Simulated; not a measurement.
The elements of this relaxed trial crystal are hidden behind letters.

```
lattice vectors (Å)
   3.7730    0.0000    0.0000
   0.0000    3.7730    0.0000
   0.0000    0.0000    5.3377
fractional positions
X 0.0000 0.0000 0.0000
X 0.5000 0.5000 0.0000
X 0.0000 0.0000 0.5000
Z 0.5000 0.5000 0.5000
Q 0.5000 0.0000 0.2459
Q 0.0000 0.5000 0.2459
Q 0.5000 0.0000 0.7541
Q 0.0000 0.5000 0.7541
```

The calculation used DFT PBE, scalar-relativistic, plane waves, PAW. Settings of the last relaxation (8-atom cell): 420 eV, 8×8×6 k points, Gaussian smearing of 0.02 eV, no spin polarisation.

* Space group: P4/mmm (No. 123)
* Conventional cell: a = 3.773 Å, c = 5.338 Å
* Volume per atom: 9.50 Å³
* Density: 4.42 g/cm³
* Energy over the elements: −1.634 eV/atom
* Gap on the 8×8×6 mesh of the 8-atom cell: 1.01 eV

Energies are uncorrected and count from the elements' standard states at the same level.

Question: X is an s-block element of period 3, Z is a d-block element of period 4 and Q is a p-block element of period 2. Which elements are they?

Answer: X = Mg, Z = Zn, Q = O, so the formula is Mg3ZnO4. Density times volume gives a mean mass of 4.42 × 9.50/1.6605 = 25.3 u per atom, and this set has 25.3 u. Among the elements that the hints allow, noble gases aside, only these give it. Around Mg on its first site lie 8 O at 2.30 Å and 6 Mg at 2.67 Å; around Zn lie 8 O at 2.32 Å and 6 Mg at 2.67 Å; O is surrounded by 6 Mg at 2.30–2.32 Å, 2 Zn at 2.32 Å and 6 O at 2.63–2.71 Å; 2 more sites not described.

Kohn–Sham gaps at this level usually fall short of measured ones. Symmetry constrained the relaxation, so the result can be a saddle point.

Wall time of the runs with 8 atoms in the input, where recorded: PBE single point, 6.7 s; PBE cell relaxation (2 runs), 42 to 49 s each. They ran on one thread of Arm Neoverse N1. Launch command: `dft run input.yaml --threads 1 --pin off --max-ram 2560MiB --backend cpu --events-out ev --progress --plain --runs-dir out`. This isn't a like-for-like benchmark. The hosts were shared, and the program was a development build.
